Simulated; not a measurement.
# Relaxing tungsten (simple cubic)

Theory: DFT, LDA (PW92), plane waves (420 eV) with PAW, scalar-relativistic. The PAW files were generated under PBE, with cores re-solved for the functional.

k-point mesh 12×12×12, Fermi-Dirac smearing 0.1 eV, no spin polarisation. Cell and atoms relax.

Starting structure:

```
CELL_PARAMETERS angstrom
2.57708 0.00000 0.00000
0.00000 2.57708 0.00000
0.00000 0.00000 2.57708
ATOMIC_POSITIONS crystal
W 0.00000 0.00000 0.00000
```

Problem. What cell does the relaxation end in?

Solution. Pm-3m with a = 2.593 Å; 17.43 Å³ per atom against 17.12 at the start (1.8 %).

Problem. How much energy does the relaxation gain?

Solution. 4.5 meV per atom.

Path of the relaxation (the plane waves are chosen anew near the end, which can shift the energy a little):

| step | E − E(final) (meV/atom) | V (Å³/atom) | P (GPa) | max force (eV/Å) |
| --- | --- | --- | --- | --- |
| 0 | 4.47 | 17.115 | 4.65 | 0.000 |
| 1 | 0.08 | 17.442 | -0.19 | 0.000 |
| 2 | 0.07 | 17.429 | -0.01 | 0.000 |
| 3 | 0.00 | 17.429 | -0.01 | 0.000 |

Timing: the run behind this took 1.5 s of wall time on 2 threads of Intel Xeon Platinum 8559C (Emerald Rapids). The host was shared, so the time is rough. The program was a development build.
